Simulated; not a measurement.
Computed with DFT PBE, scalar-relativistic, plane waves, PAW. Settings: cutoff 420 eV, Γ-centred meshes spaced at most about 0.3 Å⁻¹, and about 0.25 Å⁻¹ or finer for metals (2π included), Gaussian smearing. No spin polarisation.

Temperature and zero-point effects are left out.

Task: Which of these relaxed structures of Mg2Te3O is the lowest in energy?
A.

```
Mg Te O
1.0
     3.58702    0.00000    0.00000
     0.00000    3.58702    0.00000
     0.00000    0.00000   11.81743
Mg Te O
2 3 1
Direct
  0.50000 0.00000 0.79744
  0.00000 0.50000 0.20256
  0.50000 0.00000 0.33131
  0.00000 0.50000 0.66869
  0.00000 0.00000 0.00000
  0.50000 0.50000 0.00000
```

B.

```
Mg Te O
1.0
     6.73482    0.00000    0.00000
    -3.36741    5.83252    0.00000
     0.00000    0.00000    4.35719
Mg Te O
2 3 1
Direct
  0.66667 0.33333 0.00000
  0.33333 0.66667 0.00000
  0.50000 0.50000 0.50000
  0.50000 0.00000 0.50000
  0.00000 0.50000 0.50000
  0.00000 0.00000 0.50000
```

C.

```
Mg Te O
1.0
     4.64969    2.68450    2.46655
    -4.64969    2.68450    2.46655
     0.00000   -5.36900    2.46655
Mg Te O
2 3 1
Direct
  0.74209 0.74209 0.74209
  0.25791 0.25791 0.25791
  0.00000 0.50000 0.00000
  0.00000 0.00000 0.50000
  0.50000 0.00000 0.00000
  0.50000 0.50000 0.50000
```

Result: C. The next of these, A, lies 111 meV/atom higher. Forms: C R-3m; A P-4m2; B P6/mmm. Counting O or Te atoms around Mg (for each partner element, those within 1.25 times its shortest distance or 1.15 times the sum of covalent radii, where it is the nearest in units of that sum or under 1.3; a plus sign parts groups by distance over the sum of covalent radii): C has Mg 1+3; A has Mg 6; B has Mg 6. All come from invented guesses. The lowest form computed isn't among them: it has space group P4mm (No. 99), 24.6 Å³/atom and lies 207 meV/atom below the best shown.

Weakly bound directions are ill-defined at this level, which has no dispersion term (P-4m2), and this can change margins and order among such cells. These runs have no spin–orbit coupling, which can matter for Te. O stands nearly free of neighbours here, and without spin polarisation the energy of such atoms comes out too high. Cells relaxed within their symmetry can be saddle points. Some structure types and database cells were kept out of the candidates from the start, so a known form may be missing.
